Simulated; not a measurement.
# TaS2: the cost of one run

Computed with an electronic-structure code (DFT PBEsol+D3(BJ), scalar-relativistic, plane waves, PAW, unless a step's input says otherwise).

72 further runs of the same task are left out: 72 set aside as unsound or not needed.

## Step 1: The starting structure

The structure is hexagonal, space group P6_3/mmc (No. 194). The conventional cell has a = 3.257 Å, b = 3.257 Å, c = 11.258 Å, α = 90.00°, β = 90.00°, γ = 120.00°. Around Ta (site symmetry -6m2) lie 6 S at 2.44 Å. S (site symmetry 3m) has 3 Ta at 2.44 Å as nearest neighbours.

As a file:

```
Ta S
1.0
     3.25711    0.00000    0.00000
    -1.62855    2.82074    0.00000
     0.00000    0.00000   11.25753
Ta S
2 4
Direct
  0.00000 0.00000 0.25000
  0.00000 0.00000 0.75000
  0.33333 0.66667 0.11134
  0.66667 0.33333 0.61134
  0.33333 0.66667 0.38866
  0.66667 0.33333 0.88866
```

It is the result of an earlier relaxation at this level (volume 17.24 Å³/atom; gap on the mesh: none (metal)).

## Step 2: The scan

The energy is mapped over volume and the cell's shape.

The axes are (1) volume per atom: 11 values from 15.169 to 19.307 Å³; (2) c/a of the conventional cell: 11 values from 3.064 to 3.899.

Nothing else is relaxed (fractional coordinates fixed). Energies count from the relaxed crystal. Points are written as (first, second).

## Step 3: Point (17.238 Å³, 3.064)

File input.yaml:

```yaml
crystal:
  lattice:
    - [3.3906813031, 0.0, 0.0]
    - [-1.6953406515, 2.9364161446, 0.0]
    - [0.0, 0.0, 10.3880303082]
  atoms:
    - { symbol: Ta, position: [0.0, 0.0, 0.25] }
    - { symbol: Ta, position: [0.0, 0.0, 0.75] }
    - { symbol: S, position: [0.3333333333, 0.6666666667, 0.1113394182] }
    - { symbol: S, position: [0.6666666667, 0.3333333333, 0.6113394182] }
    - { symbol: S, position: [0.3333333333, 0.6666666667, 0.3886605818] }
    - { symbol: S, position: [0.6666666667, 0.3333333333, 0.8886605818] }
basis:
  ecutwfc: 420
kpoints:
  mp_grid: { grid: [15, 15, 4] }
hamiltonian:
  xc: pbesol
  pseudopotentials: { kind: paw }
  dispersion: d3bj
scf:
  occupations: { method: gaussian, width: 0.15 }
output:
  forces: true
  stress: true
  eigenvalues: true
```

Launch:

```sh
$ dft run input.yaml --threads 4 --pin off --max-ram 8192MiB --backend cpu --events-out ev --progress --plain --runs-dir out
```

What time and memory should one allow on 4 threads of Arm Neoverse N1, shared host?

About 6.7 s, with a peak of 0.52 GiB.
